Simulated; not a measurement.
Level of theory: DFT PBE, scalar-relativistic, plane waves, PAW. Settings: cutoff 420 eV, Γ-centred meshes spaced at most about 0.3 Å⁻¹, and about 0.25 Å⁻¹ or finer for metals (2π included), Gaussian smearing. No spin polarisation.

Each guess is relaxed in cell and atoms at zero pressure, on a coarse mesh first where it starts far from rest and then on a converged one. The steps can't lower the symmetry of the start, but it can rise. Energies are static (0 K, no zero-point motion).

Two unrelaxed guesses for Mg₃CdS₂:

A.

```
Mg Cd S
1.0
     5.81830    0.00000    0.00000
    -2.90915    5.03879    0.00000
     0.00000    0.00000    4.47717
Mg Cd S
3 1 2
Direct
  0.00000 0.50000 0.50000
  0.50000 0.50000 0.50000
  0.50000 0.00000 0.50000
  0.00000 0.00000 0.00000
  0.66667 0.33333 0.00000
  0.33333 0.66667 0.00000
```

B.

```
Mg Cd S
1.0
     2.85528    1.64849    4.73407
    -2.85528    1.64849    4.73407
     0.00000   -3.29699    4.73407
Mg Cd S
3 1 2
Direct
  0.00000 0.50000 0.50000
  0.50000 0.00000 0.50000
  0.50000 0.50000 0.00000
  0.50000 0.50000 0.50000
  0.87742 0.87742 0.87742
  0.12258 0.12258 0.12258
```

**Question.** Where do they end, and which end is lower?

**Answer.** A ends lower, by 241 meV/atom. A: P6/mmm at 21.9 Å³/atom → P6/mmm at 22.3 Å³/atom; B: R-3m at 22.3 Å³/atom → R-3m at 28.8 Å³/atom. Counting S atoms around Cd and Mg (those within 1.25 times the shortest such distance or 1.15 times the sum of covalent radii; a plus sign parts nearer from farther groups; the shortest distance is added where it is long for a bond), the end of A has Mg 4, Cd 6 from 3.9 Å and the end of B has Mg 2, Cd 6+2 from 3.7 Å. End of A. Conventional cell: a = 6.676 Å, c = 3.464 Å. Mg has 4 S at 2.59 Å, 6 Mg at 3.34–3.46 Å and 4 Cd at 3.76 Å; Cd has 2 Cd at 3.46 Å, 12 Mg at 3.76 Å and 6 S at 3.85 Å; S is surrounded by 6 Mg at 2.59 Å, 2 S at 3.46 Å, 3 S at 3.85 Å and 3 Cd at 3.85 Å. End of B. Conventional cell: a = 6.320 Å, c = 15.003 Å. Around Mg lie 2 S at 2.45 Å, 2 Cd at 3.10 Å and 4 Mg at 3.16 Å; Cd has 6 Mg at 3.10 Å; S has 3 Mg at 2.45 Å.

Ends held by symmetry can be saddle points. Neither end is the lowest form computed: that has space group P6/mmm (No. 191) and lies 58 meV/atom below the better end. Some candidate types were left out of the draw beforehand, so a known form may be missing.
